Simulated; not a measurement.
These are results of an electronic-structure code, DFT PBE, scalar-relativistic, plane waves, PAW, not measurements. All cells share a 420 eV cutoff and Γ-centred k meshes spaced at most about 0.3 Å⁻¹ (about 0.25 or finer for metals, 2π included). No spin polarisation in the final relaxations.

Each of these unrelaxed guesses is relaxed in cell and atoms within its symmetry. A guess keeps its type if space group and coordination stay and the shape of the cell changes little (axis ratios within about 15 %, angles within 6°); the volume may change.

1. HfBr5

```cif
data_structure
_symmetry_space_group_name_H-M 'R-3m:H'
_symmetry_Int_Tables_number 166
_cell_length_a 6.0321
_cell_length_b 6.0321
_cell_length_c 18.8685
_cell_angle_alpha 90.000
_cell_angle_beta 90.000
_cell_angle_gamma 120.000
_cell_volume 594.57
loop_
_atom_site_label
_atom_site_type_symbol
_atom_site_symmetry_multiplicity
_atom_site_Wyckoff_symbol
_atom_site_fract_x
_atom_site_fract_y
_atom_site_fract_z
_atom_site_occupancy
Hf1 Hf 3 b 0.33333 0.66667 0.16667 1
Br1 Br 9 e 0.50000 0.00000 0.00000 1
Br2 Br 6 c 0.00000 0.00000 0.27502 1
```

2. ZnInO

```cif
data_structure
_symmetry_space_group_name_H-M 'Cmcm'
_symmetry_Int_Tables_number 63
_cell_length_a 5.6451
_cell_length_b 6.7954
_cell_length_c 5.4064
_cell_angle_alpha 90.000
_cell_angle_beta 90.000
_cell_angle_gamma 90.000
_cell_volume 207.39
loop_
_atom_site_label
_atom_site_type_symbol
_atom_site_symmetry_multiplicity
_atom_site_Wyckoff_symbol
_atom_site_fract_x
_atom_site_fract_y
_atom_site_fract_z
_atom_site_occupancy
Zn1 Zn 4 c 0.50000 0.30360 0.25000 1
In1 In 4 c 0.50000 0.87210 0.25000 1
O1 O 4 a 0.00000 0.00000 0.00000 1
```

3. HfBr5

```cif
data_structure
_symmetry_space_group_name_H-M 'F-43m'
_symmetry_Int_Tables_number 216
_cell_length_a 9.0452
_cell_length_b 9.0452
_cell_length_c 9.0452
_cell_angle_alpha 90.000
_cell_angle_beta 90.000
_cell_angle_gamma 90.000
_cell_volume 740.04
loop_
_atom_site_label
_atom_site_type_symbol
_atom_site_symmetry_multiplicity
_atom_site_Wyckoff_symbol
_atom_site_fract_x
_atom_site_fract_y
_atom_site_fract_z
_atom_site_occupancy
Hf1 Hf 4 a 0.00000 0.00000 0.00000 1
Br1 Br 16 e 0.62500 0.12500 0.87500 1
Br2 Br 4 d 0.25000 0.25000 0.75000 1
```

Question: Which keep their type?

Answer: Guess 3 keeps its type.

```csv
guess,kept,start group,end group,V start (Å³/atom),V end,"b/a and c/a, end over start",nearest neighbours start,nearest neighbours end
1,no,R-3m,R-3m,33.0,27.9,"1.00, 0.47","Br 2/3, Hf 12","Br 1/2, Hf 6"
2,no,Cmcm,Cmcm,17.3,18.9,"0.77, 1.03","In 13, O 2, Zn 2","In 2, O 4, Zn 2"
3,yes,F-43m,F-43m,30.8,25.9,"1.00, 1.00","Br 6/16, Hf 16","Br 6/16, Hf 16"
```

Neighbours count within 15 % of an atom's shortest distance; end groups are read at 0.02 Å (0.05 Å in metals).

These runs have no spin–orbit coupling, which can matter for Hf. In HfBr5 R-3m, HfBr5 F-43m an odd number of electrons in the primitive cell allows no gap without spin; a larger cell or a magnetic state could open one. A magnetic state wasn't ruled out in cells without spin, among them HfBr5 F-43m. Cells relaxed within their symmetry can be saddle points.

In counts of neighbours, a slash parts the counts of unlike sites.

Time and hardware: 3 of the runs behind this (PBE cell relaxation; inputs of 6 atoms) took 79 s to 4.1 min of wall time each, on one thread of Intel Xeon at 2.5 GHz (Skylake/Cascade Lake). Launch command: `dft run input.yaml --threads 1 --pin off --max-ram 2560MiB --backend cpu --events-out ev --progress --plain --runs-dir out`. The hosts were shared with other jobs. The program was a development build.
